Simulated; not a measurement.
# SiB6: a short molecular-dynamics run, part 2 of 2

A trajectory of SiB6, a slab with 14 atoms that was not relaxed first: 20 steps of 0.5 fs under a Langevin thermostat at 900 K.

DFT PBE, plane waves, PAW, scalar-relativistic, no spin polarisation.

### Step 3. More of the same log

Output, continued:

```text
SCF iter   2: F=—  HF=-3125.432016 eV  |F-HF|=—  |Δ(HF+E_count)|=   1.56e-5  Δρ=3.70e-5  dr2=8.60e-6  ethr=1.35e-7  ⟨swp⟩=2.2  Hψ=687  notcnv=0  defer=26
SCF iter   3: F=—  HF=-3125.432139 eV  |F-HF|=—  |Δ(HF+E_count)|=   1.23e-4  Δρ=8.60e-6  dr2=3.04e-7  ethr=1.95e-8  ⟨swp⟩=2.3  Hψ=550  notcnv=0  defer=26
SCF iter   4: F=—  HF=-3125.432139 eV  |F-HF|=—  |Δ(HF+E_count)|=   2.16e-7  Δρ=3.19e-6  dr2=4.17e-8  ethr=6.91e-10  ⟨swp⟩=2.1  Hψ=571  notcnv=0  defer=26
SCF iter   5: F=-3125.432139 eV  HF=-3125.432139 eV  |F-HF|=2.88e-9  |Δ(HF+E_count)|=   4.93e-8  Δρ=9.41e-7  dr2=2.93e-9  ethr=3.18e-11  ⟨swp⟩=5.0  Hψ=1268  notcnv=0
SCF 9 converged in 5 iterations: F = -3125.432139 eV  dr2 = 2.93e-9
md step     8: t =     4.00 fs  T =  3161.7 K  F+E_penalty+E_count = -3125.43213950 eV  E_kin = 5.721552 eV  (5 SCF iters)
SCF iter   1: F=—  HF=-3126.032156 eV  |F-HF|=—  |Δ(HF+E_count)|=         —  Δρ=1.39e-4  dr2=9.66e-5  ethr=1.35e-6  ⟨swp⟩=2.8  Hψ=839  notcnv=0  defer=26
preconditioner: auto → LDOS  [metal: Δε(μ)=0.069 eV  Ē_g=8.390 eV  σ=0.100 eV  W_gap=0.17  n_scr=40 (ndim 8)  ℏωp=13.6 eV  f_vac=0.448  D(μ)=4.49/eV (n_scr^D=20)  β→1.0]
SCF iter   2: F=—  HF=-3126.032141 eV  |F-HF|=—  |Δ(HF+E_count)|=   1.47e-5  Δρ=3.86e-5  dr2=1.22e-5  ethr=2.19e-7  ⟨swp⟩=2.6  Hψ=679  notcnv=0  defer=26
SCF iter   3: F=—  HF=-3126.032263 eV  |F-HF|=—  |Δ(HF+E_count)|=   1.22e-4  Δρ=1.05e-5  dr2=5.28e-7  ethr=2.77e-8  ⟨swp⟩=2.8  Hψ=614  notcnv=0  defer=26
SCF iter   4: F=—  HF=-3126.032263 eV  |F-HF|=—  |Δ(HF+E_count)|=   1.00e-7  Δρ=3.01e-6  dr2=4.97e-8  ethr=1.20e-9  ⟨swp⟩=2.3  Hψ=596  notcnv=0  defer=26
SCF iter   5: F=-3126.032263 eV  HF=-3126.032263 eV  |F-HF|=3.45e-9  |Δ(HF+E_count)|=   2.05e-8  Δρ=9.75e-7  dr2=3.26e-9  ethr=3.18e-11  ⟨swp⟩=5.0  Hψ=1293  notcnv=0
SCF 10 converged in 5 iterations: F = -3126.032263 eV  dr2 = 3.26e-9
md step     9: t =     4.50 fs  T =  3543.5 K  F+E_penalty+E_count = -3126.03226317 eV  E_kin = 6.412387 eV  (5 SCF iters)
iter 1 solved again at ethr=3.53e-4 eV; its pass at ethr=3.10e-3 eV (dr2=1.55e-1 eV) is discarded
SCF iter   1: F=—  HF=-3126.551319 eV  |F-HF|=—  |Δ(HF+E_count)|=         —  Δρ=4.63e-3  dr2=1.51e-1  ethr=3.53e-4  ⟨swp⟩=2.3  Hψ=1450  notcnv=0
preconditioner: auto → LDOS  [metal: Δε(μ)=0.024 eV  Ē_g=8.356 eV  σ=0.100 eV  W_gap=0.06  n_scr=40 (ndim 8)  ℏωp=13.6 eV  f_vac=0.448  D(μ)=4.42/eV (n_scr^D=16)  β→1.0]
SCF iter   2: F=—  HF=-3126.527679 eV  |F-HF|=—  |Δ(HF+E_count)|=   2.36e-2  Δρ=2.51e-3  dr2=3.46e-2  ethr=3.44e-4  ⟨swp⟩=2.1  Hψ=709  notcnv=0
SCF iter   3: F=—  HF=-3126.518116 eV  |F-HF|=—  |Δ(HF+E_count)|=   9.56e-3  Δρ=5.47e-4  dr2=1.42e-3  ethr=7.87e-5  ⟨swp⟩=2.0  Hψ=648  notcnv=0
SCF iter   4: F=—  HF=-3126.517870 eV  |F-HF|=—  |Δ(HF+E_count)|=   2.46e-4  Δρ=1.67e-4  dr2=1.09e-4  ethr=3.23e-6  ⟨swp⟩=2.2  Hψ=584  notcnv=0
SCF iter   5: F=—  HF=-3126.517876 eV  |F-HF|=—  |Δ(HF+E_count)|=   6.28e-6  Δρ=4.65e-5  dr2=1.13e-5  ethr=2.48e-7  ⟨swp⟩=2.0  Hψ=545  notcnv=0
SCF iter   6: F=—  HF=-3126.517985 eV  |F-HF|=—  |Δ(HF+E_count)|=   1.09e-4  Δρ=1.14e-5  dr2=8.54e-7  ethr=2.56e-8  ⟨swp⟩=2.7  Hψ=598  notcnv=0
SCF iter   7: F=—  HF=-3126.517985 eV  |F-HF|=—  |Δ(HF+E_count)|=   1.73e-7  Δρ=2.53e-6  dr2=2.71e-8  ethr=1.94e-9  ⟨swp⟩=2.5  Hψ=595  notcnv=0
SCF iter   8: F=-3126.517986 eV  HF=-3126.517986 eV  |F-HF|=7.63e-9  |Δ(HF+E_count)|=   6.15e-8  Δρ=9.79e-7  dr2=3.96e-9  ethr=3.18e-11  ⟨swp⟩=5.0  Hψ=1263  notcnv=0
SCF 11 converged in 8 iterations: F = -3126.517986 eV  dr2 = 3.96e-9
md step    10: t =     5.00 fs  T =  3832.1 K  F+E_penalty+E_count = -3126.51798556 eV  E_kin = 6.934633 eV  (8 SCF iters)
[... from here on, the SCF cycles and remarks between the steps are left out ...]
md step    11: t =     5.50 fs  T =  4146.2 K  F+E_penalty+E_count = -3126.87247176 eV  E_kin = 7.503075 eV  (5 SCF iters)
md step    12: t =     6.00 fs  T =  4299.6 K  F+E_penalty+E_count = -3127.09428683 eV  E_kin = 7.780709 eV  (5 SCF iters)
md step    13: t =     6.50 fs  T =  4216.8 K  F+E_penalty+E_count = -3127.18540209 eV  E_kin = 7.630851 eV  (5 SCF iters)
md step    14: t =     7.00 fs  T =  4239.7 K  F+E_penalty+E_count = -3127.16085031 eV  E_kin = 7.672318 eV  (5 SCF iters)
md step    15: t =     7.50 fs  T =  4072.4 K  F+E_penalty+E_count = -3127.04059221 eV  E_kin = 7.369658 eV  (5 SCF iters)
md step    16: t =     8.00 fs  T =  3825.3 K  F+E_penalty+E_count = -3126.86054915 eV  E_kin = 6.922370 eV  (6 SCF iters)
md step    17: t =     8.50 fs  T =  3639.1 K  F+E_penalty+E_count = -3126.64970323 eV  E_kin = 6.585541 eV  (5 SCF iters)
md step    18: t =     9.00 fs  T =  3429.2 K  F+E_penalty+E_count = -3126.42671962 eV  E_kin = 6.205574 eV  (5 SCF iters)
md step    19: t =     9.50 fs  T =  3224.7 K  F+E_penalty+E_count = -3126.22377873 eV  E_kin = 5.835633 eV  (5 SCF iters)
iter 1 solved again at ethr=1.42e-4 eV; its pass at ethr=3.10e-3 eV (dr2=6.23e-2 eV) is discarded
SCF iter   1: F=—  HF=-3126.074124 eV  |F-HF|=—  |Δ(HF+E_count)|=         —  Δρ=3.28e-3  dr2=5.97e-2  ethr=1.42e-4  ⟨swp⟩=2.7  Hψ=1997  notcnv=0
preconditioner: auto → LDOS  [metal: Δε(μ)=0.036 eV  Ē_g=8.242 eV  σ=0.100 eV  W_gap=0.09  n_scr=40 (ndim 8)  ℏωp=13.6 eV  f_vac=0.441  D(μ)=5.52/eV (n_scr^D=30)  β→1.0]
SCF iter   2: F=—  HF=-3126.062424 eV  |F-HF|=—  |Δ(HF+E_count)|=   1.17e-2  Δρ=1.75e-3  dr2=1.60e-2  ethr=1.36e-4  ⟨swp⟩=2.0  Hψ=675  notcnv=0
SCF iter   3: F=—  HF=-3126.058422 eV  |F-HF|=—  |Δ(HF+E_count)|=   4.00e-3  Δρ=4.97e-4  dr2=1.04e-3  ethr=3.65e-5  ⟨swp⟩=2.1  Hψ=609  notcnv=0
SCF iter   4: F=—  HF=-3126.058331 eV  |F-HF|=—  |Δ(HF+E_count)|=   9.10e-5  Δρ=1.89e-4  dr2=1.56e-4  ethr=2.37e-6  ⟨swp⟩=2.2  Hψ=586  notcnv=0
SCF iter   5: F=—  HF=-3126.058333 eV  |F-HF|=—  |Δ(HF+E_count)|=   2.40e-6  Δρ=5.94e-5  dr2=1.48e-5  ethr=3.54e-7  ⟨swp⟩=2.2  Hψ=560  notcnv=0
SCF iter   6: F=—  HF=-3126.058319 eV  |F-HF|=—  |Δ(HF+E_count)|=   1.45e-5  Δρ=1.41e-5  dr2=6.68e-7  ethr=3.36e-8  ⟨swp⟩=2.4  Hψ=591  notcnv=0
SCF iter   7: F=—  HF=-3126.058435 eV  |F-HF|=—  |Δ(HF+E_count)|=   1.16e-4  Δρ=4.33e-6  dr2=6.54e-8  ethr=1.52e-9  ⟨swp⟩=2.2  Hψ=588  notcnv=0
SCF iter   8: F=-3126.058435 eV  HF=-3126.058435 eV  |F-HF|=5.94e-10  |Δ(HF+E_count)|=   7.46e-8  Δρ=1.06e-6  dr2=4.81e-9  ethr=3.18e-11  ⟨swp⟩=5.0  Hψ=1301  notcnv=0
SCF 21 converged in 8 iterations: F = -3126.058435 eV  dr2 = 4.81e-9
md step    20: t =    10.00 fs  T =  3082.4 K  F+E_penalty+E_count = -3126.05843537 eV  E_kin = 5.577944 eV  (8 SCF iters)
SCF converged after 8 iterations
Free energy (F): -3126.058435 eV
Harris-Foulkes:  -3126.058435 eV  (|F-HF|=5.94e-10)
Internal energy: -3125.882679 eV  (E = F + TS)
E sigma→0 (E₀):  -3125.970557 eV
Entropy (-TS):   -0.175757 eV (-12.554 meV/atom)
Fermi energy:    -0.173299 eV
--- Per-component energies (eV) ---
  E_band       = -233.664058
  E_kinetic    = 625.726462
  E_local      = -11056.096037  (includes V_loc(G=0)·N_el)
  E_nonlocal   = 202.921966
  E_hartree    = 5278.367649
  E_xc         = -479.584350
  E_vxc        = -528.412493  (∫ρ·V_xc dr)
  E_paw        = -1965.976389  (= ΣΔE_a)
  E_vpaw       = -34.539018  (= ΣTr[D̂ρ^β])
  E_aug_tail   = -0.000013  (compensation charges beyond the density's cutoff)
  E_ewald      = 4268.758034
  E_smearing   = -0.175757  (= −TS)
  E_closure    = 0.000000  (closes the sum)
  Σ components = -3126.058435   (vs F -3126.058435, Δ=0.00e0)
--- Forces (eV/Å), atoms counted from 1 ---
  atom   1  B      0.58347337   -13.15909490     0.68241296
  atom   2  B     -0.08864342    -1.01019164    -0.61292039
  atom   3  B      3.02719528    -0.41249409     0.89252478
  atom   4  B      1.11545955     0.12063540    -0.59455481
  atom   5  B     -1.25091498    12.91649009     1.60279465
  atom   6  B     -1.33927592    -0.12191750    -0.61496413
  atom   7  B     -1.84269145     1.02355558    -0.31507475
  atom   8  B     -0.98014553     0.82278349     1.33089138
  atom   9  B      0.84140951     0.66534055     3.05851097
  atom  10  B      0.08631436     0.76504111    -2.83475491
  atom  11  B     -0.90079940    -0.01709763    -5.60105628
  atom  12  B      0.57210864     0.15002247     1.89428336
  atom  13  Si     0.34085309    -0.82834518     0.07437908
  atom  14  Si    -0.16435093    -0.91473814     1.03752386
  max |Σ_I F_I| component: 1.04e-5 eV/Å
--- MD trajectory: 20 steps, t = 0.0 → 10.0 fs ---
  final state: T = 3082.4 K   F+E_penalty+E_count = -3126.05843537 eV   E_kin = 5.577944 eV
```

Run time: 2.5 min. Hardware: 2 threads of Arm Neoverse N1, shared host; peak memory 0.62 GiB.

### Step 4. The trajectory

The trajectory, step by step (energies from step 0); msd is the mean square displacement from the start, the centre of mass held:

| time (fs) | T (K) | potential energy change (meV/atom) | msd B (Å²) | msd Si (Å²) |
| --- | --- | --- | --- | --- |
| 0.0 | 836 | 0.0 | 0.000 | 0.000 |
| 0.5 | 846 | -2.2 | 0.000 | 0.000 |
| 1.0 | 982 | -21.6 | 0.000 | 0.000 |
| 1.5 | 1305 | -55.9 | 0.001 | 0.000 |
| 2.0 | 1636 | -101.3 | 0.001 | 0.000 |
| 2.5 | 2005 | -152.7 | 0.002 | 0.000 |
| 3.0 | 2416 | -206.6 | 0.003 | 0.000 |
| 3.5 | 2803 | -259.7 | 0.004 | 0.000 |
| 4.0 | 3162 | -308.6 | 0.006 | 0.000 |
| 4.5 | 3543 | -351.5 | 0.009 | 0.000 |
| 5.0 | 3832 | -386.2 | 0.012 | 0.001 |
| 5.5 | 4146 | -411.5 | 0.015 | 0.001 |
| 6.0 | 4300 | -427.4 | 0.019 | 0.001 |
| 6.5 | 4217 | -433.9 | 0.024 | 0.001 |
| 7.0 | 4240 | -432.1 | 0.030 | 0.001 |
| 7.5 | 4072 | -423.5 | 0.035 | 0.001 |
| 8.0 | 3825 | -410.7 | 0.041 | 0.001 |
| 8.5 | 3639 | -395.6 | 0.048 | 0.001 |
| 9.0 | 3429 | -379.7 | 0.054 | 0.002 |
| 9.5 | 3225 | -365.2 | 0.061 | 0.002 |
| 10.0 | 3082 | -353.4 | 0.067 | 0.002 |

time (fs), T (K) and a bar:
```
      0.0        836 
      0.5        846 
      1.0        982 #
      1.5       1305 ####
      2.0       1636 #######
      2.5       2005 ##########
      3.0       2416 ##############
      3.5       2803 #################
      4.0       3162 ####################
      4.5       3543 #######################
      5.0       3832 ##########################
      5.5       4146 #############################
      6.0       4300 ##############################
      6.5       4217 #############################
      7.0       4240 #############################
      7.5       4072 ############################
      8.0       3825 ##########################
      8.5       3639 ########################
      9.0       3429 ######################
      9.5       3225 #####################
     10.0       3082 ###################
```

### Step 5. Frames from the trajectory

Positions (Å) and forces (eV/Å):

```xyz
14
Lattice="4.124 0.000 0.000 0.024 -4.113 0.000 0.000 0.000 19.352" Properties=species:S:1:pos:R:3:forces:R:3 pbc="T T T" time_fs=1.5 T=1305 dE=-0.7831
B     2.162   -1.027    0.564    4.673   17.690   -4.490
B     2.204   -0.822    4.806   -2.211   -0.747    0.186
B     1.049   -1.711    0.705  -15.659   -6.838   -3.724
B     0.755   -1.980    4.727    0.234   -0.368   -0.444
B     2.094   -3.400    0.425    0.954   -0.750    1.705
B     2.237   -3.385    4.796   -1.466    2.136   -0.249
B     3.046   -2.085    0.468    7.415   -5.710   -1.126
B     3.144   -2.063    4.477    5.018   -0.678    2.075
B     1.973   -1.986    3.364   -1.249   -0.424    1.735
B     2.183   -2.024    7.561    1.305    1.649    5.470
B     1.989   -1.918    1.771    2.254   -4.090    6.780
B     2.022   -2.183    6.159   -1.224   -0.465   -8.821
Si    0.030   -0.213    2.781    0.359   -0.572    0.227
Si    0.008   -0.168    7.046   -0.403   -0.833    0.676
14
Lattice="4.124 0.000 0.000 0.024 -4.113 0.000 0.000 0.000 19.352" Properties=species:S:1:pos:R:3:forces:R:3 pbc="T T T" time_fs=3.0 T=2416 dE=-2.8927
B     2.199   -0.989    0.545    1.211   13.073   -2.983
B     2.184   -0.809    4.794   -1.802   -1.717   -0.005
B     1.006   -1.721    0.708  -10.601   -4.676   -3.152
B     0.748   -1.995    4.724    0.395   -0.304   -0.513
B     2.101   -3.429    0.425    1.086    0.167    1.744
B     2.230   -3.379    4.795   -1.516    2.420   -0.320
B     3.066   -2.092    0.479    6.396   -5.164   -0.965
B     3.157   -2.069    4.466    4.170   -0.124    2.009
B     1.955   -2.025    3.351   -0.948   -0.263    2.673
B     2.179   -2.002    7.592    1.022    1.403    3.228
B     2.000   -1.929    1.788    1.549   -3.129    3.865
B     2.014   -2.163    6.137   -0.945   -0.275   -6.531
Si    0.038   -0.212    2.785    0.366   -0.565    0.214
Si    0.011   -0.163    7.048   -0.384   -0.845    0.737
14
Lattice="4.124 0.000 0.000 0.024 -4.113 0.000 0.000 0.000 19.352" Properties=species:S:1:pos:R:3:forces:R:3 pbc="T T T" time_fs=4.5 T=3543 dE=-4.9211
B     2.236   -0.925    0.522   -0.762    6.771   -1.309
B     2.162   -0.798    4.781   -1.367   -2.367   -0.165
B     0.943   -1.739    0.706   -5.887   -2.928   -2.296
B     0.744   -2.012    4.719    0.537   -0.260   -0.588
B     2.107   -3.456    0.431    1.044    1.777    1.648
B     2.224   -3.369    4.792   -1.598    2.419   -0.429
B     3.097   -2.109    0.487    4.528   -3.382   -0.689
B     3.179   -2.078    4.459    3.242    0.401    1.899
B     1.935   -2.061    3.345   -0.609   -0.139    3.692
B     2.176   -1.980    7.633    0.719    1.132    0.821
B     2.012   -1.947    1.813    0.749   -1.956    0.342
B     2.004   -2.142    6.100   -0.589   -0.050   -3.936
Si    0.045   -0.210    2.788    0.355   -0.572    0.204
Si    0.016   -0.159    7.049   -0.364   -0.847    0.806
14
Lattice="4.124 0.000 0.000 0.024 -4.113 0.000 0.000 0.000 19.352" Properties=species:S:1:pos:R:3:forces:R:3 pbc="T T T" time_fs=5.5 T=4146 dE=-5.7613
B     2.258   -0.872    0.503   -1.117    2.099   -0.362
B     2.147   -0.792    4.774   -1.090   -2.575   -0.253
B     0.894   -1.752    0.700   -3.491   -2.127   -1.641
B     0.743   -2.026    4.714    0.645   -0.220   -0.628
B     2.112   -3.473    0.438    0.860    3.511    1.501
B     2.217   -3.359    4.787   -1.644    2.272   -0.515
B     3.123   -2.126    0.491    3.184   -1.923   -0.526
B     3.197   -2.082    4.456    2.577    0.651    1.822
B     1.923   -2.085    3.346   -0.384   -0.063    4.289
B     2.174   -1.965    7.663    0.532    0.997   -0.488
B     2.020   -1.962    1.833    0.259   -1.245   -1.844
B     1.997   -2.128    6.070   -0.345    0.071   -2.417
Si    0.049   -0.209    2.791    0.353   -0.597    0.210
Si    0.020   -0.156    7.051   -0.339   -0.850    0.852
14
Lattice="4.124 0.000 0.000 0.024 -4.113 0.000 0.000 0.000 19.352" Properties=species:S:1:pos:R:3:forces:R:3 pbc="T T T" time_fs=7.0 T=4240 dE=-6.0497
B     2.291   -0.793    0.475   -0.836   -4.768    0.568
B     2.124   -0.786    4.763   -0.708   -2.460   -0.367
B     0.816   -1.777    0.687   -0.935   -1.338   -0.694
B     0.744   -2.047    4.707    0.829   -0.133   -0.691
B     2.123   -3.493    0.452    0.301    7.141    1.328
B     2.203   -3.339    4.778   -1.644    1.779   -0.642
B     3.169   -2.154    0.495    1.467   -0.176   -0.365
B     3.226   -2.084    4.453    1.462    0.844    1.694
B     1.905   -2.121    3.351   -0.032    0.079    4.767
B     2.173   -1.939    7.707    0.304    0.858   -1.859
B     2.033   -1.990    1.859   -0.283   -0.490   -4.328
B     1.988   -2.105    6.017    0.010    0.181   -0.544
Si    0.054   -0.208    2.794    0.352   -0.657    0.210
Si    0.026   -0.152    7.055   -0.288   -0.860    0.923
14
Lattice="4.124 0.000 0.000 0.024 -4.113 0.000 0.000 0.000 19.352" Properties=species:S:1:pos:R:3:forces:R:3 pbc="T T T" time_fs=8.5 T=3639 dE=-5.5386
B     2.323   -0.723    0.450   -0.081  -10.374    0.834
B     2.101   -0.787    4.751   -0.382   -1.877   -0.476
B     0.739   -1.802    0.674    0.932   -0.894    0.159
B     0.746   -2.066    4.700    1.011   -0.016   -0.701
B     2.132   -3.500    0.469   -0.552   11.001    1.392
B     2.186   -3.316    4.767   -1.549    0.926   -0.705
B     3.217   -2.180    0.498    0.040    0.785   -0.260
B     3.257   -2.085    4.456    0.272    0.890    1.533
B     1.888   -2.155    3.367    0.350    0.302    4.421
B     2.169   -1.911    7.746    0.161    0.788   -2.559
B     2.046   -2.020    1.878   -0.648   -0.120   -5.610
B     1.978   -2.081    5.965    0.322    0.206    0.847
Si    0.058   -0.208    2.797    0.350   -0.739    0.139
Si    0.032   -0.150    7.060   -0.227   -0.881    0.986
14
Lattice="4.124 0.000 0.000 0.024 -4.113 0.000 0.000 0.000 19.352" Properties=species:S:1:pos:R:3:forces:R:3 pbc="T T T" time_fs=10.0 T=3082 dE=-4.9473
B     2.352   -0.674    0.431    0.583  -13.159    0.682
B     2.077   -0.792    4.741   -0.089   -1.010   -0.613
B     0.667   -1.828    0.662    3.027   -0.412    0.893
B     0.751   -2.083    4.691    1.115    0.121   -0.595
B     2.140   -3.486    0.488   -1.251   12.916    1.603
B     2.166   -3.292    4.754   -1.339   -0.122   -0.615
B     3.263   -2.206    0.501   -1.843    1.024   -0.315
B     3.287   -2.081    4.461   -0.980    0.823    1.331
B     1.871   -2.187    3.391    0.841    0.665    3.059
B     2.166   -1.881    7.777    0.086    0.765   -2.835
B     2.054   -2.051    1.882   -0.901   -0.017   -5.601
B     1.969   -2.057    5.918    0.572    0.150    1.894
Si    0.062   -0.210    2.801    0.341   -0.828    0.074
Si    0.036   -0.148    7.069   -0.164   -0.915    1.038
```

### Step 6. Outcome

This closing draws on all 2 parts.

```
                             quantity                             value
                               length                20 steps of 0.5 fs
     temperature, first and last step                    836 and 3082 K
             temperature, second half  mean 3819 K, from 3082 to 4300 K
        potential energy, second half      -402 meV/atom from the start
mean square displacement, second half              B 0.037, Si 0.001 Å²
```

Against a set 900 K the second half averages 3819 K, going from 3832 to 3082 K over that half; the potential energy of that half lies 402 meV/atom under the start, so the atoms have moved to lower-lying arrangements, and the energy set free heats the cell. The farthest move is 0.44 Å, against a mean nearest distance of 1.6 Å at the start: no atom has changed site so far. Averages from a run of 10 fs with 14 atoms are rough.
